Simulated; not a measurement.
## Structures of K₃Be: which is lowest?

Plane-wave DFT with scalar-relativistic PAW potentials, cutoff 420 eV, Γ-centred meshes chosen by cell and gap, Gaussian smearing with energies taken to zero width. Every cell was relaxed (cell and atoms) in a run of its own, within the symmetry of its start. Functional: PBE.

Relaxed structures (starts from databases or built by putting these elements on another compound's sites):
A. I4/mmm, 4 atoms in the computed cell, a = 6.301 Å, c = 9.134 Å; sites (symmetry × multiplicity) K -4m2 × 4 + 4/mmm × 2, Be 4/mmm × 2; start: built
B. Pm-3n, 8 atoms in the computed cell, a = 7.165 Å; sites (symmetry × multiplicity) K -4m.2 × 6, Be m-3. × 2; start: built

Task: Rank them by energy. Could pressure change the order?

Result:
| structure | group | E − E(lowest) (meV/atom) | V (Å³/atom) | gap on mesh (eV) |
| --- | --- | --- | --- | --- |
| A | I4/mmm | 0.0 | 45.32 | 0.00 |
| B | Pm-3n | 10.1 | 45.98 | 0.00 |

A is lowest, 10 meV/atom under B. The lowest is also the densest of these, so pressure wouldn't bring one of the others in at first order. Other structures may lie lower than all of these, and vibrations aren't counted.

Run times: of two timed runs behind this (PBE cell relaxation; inputs of 4 to 8 atoms), the shorter took 29 s of wall time and the longer 4.1 min, on one thread of Arm Neoverse V1 or Intel Xeon 6975P-C (Granite Rapids). The hosts were shared with other jobs. The program was a development build.
